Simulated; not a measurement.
Computed with DFT PBE, scalar-relativistic, plane waves, PAW. All cells share a 420 eV cutoff and Γ-centred k meshes spaced at most about 0.3 Å⁻¹ (about 0.25 or finer for metals, 2π included). No spin polarisation in the final relaxations.

Temperature and zero-point effects are left out.

Two forms of SnTe₃Pt₂ were relaxed alike.

A.

```
Sn Te Pt
1.0
     3.04825    1.75991    5.28428
    -3.04825    1.75991    5.28428
     0.00000   -3.51982    5.28428
Sn Te Pt
1 3 2
Direct
  0.00000 0.00000 0.00000
  0.00000 0.50000 0.00000
  0.00000 0.00000 0.50000
  0.50000 0.00000 0.00000
  0.41913 0.41913 0.41913
  0.58087 0.58087 0.58087
```

B.

```
Sn Te Pt
1.0
     9.04006    0.00000    0.00000
    -4.52003    7.82892    0.00000
     0.00000    0.00000    2.93080
Sn Te Pt
1 3 2
Direct
  0.00000 0.00000 0.50000
  0.50000 0.00000 0.00000
  0.00000 0.50000 0.00000
  0.50000 0.50000 0.00000
  0.33333 0.66667 0.00000
  0.66667 0.33333 0.00000
```

**Question.** Which is lower in energy, and by how much?

**Answer.** B is lower, by 0.42 eV/atom. A has space group R-3m (No. 166), 28.3 Å³/atom and no gap on its mesh; B has space group P6/mmm (No. 191), 34.6 Å³/atom and no gap. Counting Te atoms around Pt and Sn (those within 1.25 times the shortest such distance or 1.15 times the sum of covalent radii; the shortest distance is added where it is long for a bond), A has Sn 6, Pt 6 from 3.3 Å and B has Sn 12 from 4.8 Å, Pt 3. B holds Te–Te chains (shortest 2.93 Å); in A the shortest Te–Te distance is 3.05 Å, near bonding range too. The lower one is the more open, so pressure narrows the difference. Even the lower one lies +0.35 eV/atom against the reference forms of the elements (uncorrected), so neither is stable at this level. Both come from invented guesses. A third cell relaxed alike, in P6/mmm, lies 182 meV/atom below the lower of the two.

Spin–orbit coupling, which can matter for Pt and Te, is left out. Cells relaxed within their symmetry can be saddle points.

Run times: 3 of the runs behind this (PBE cell relaxation; inputs of 6 atoms) took 2.7 to 6.5 min of wall time each, on one thread of Intel Xeon at 2.7 GHz. Launch command: `dft run input.yaml --threads 1 --pin off --max-ram 2560MiB --backend cpu --events-out ev --progress --plain --runs-dir out`. The hosts were shared, so the times are rough. The program was a development build.
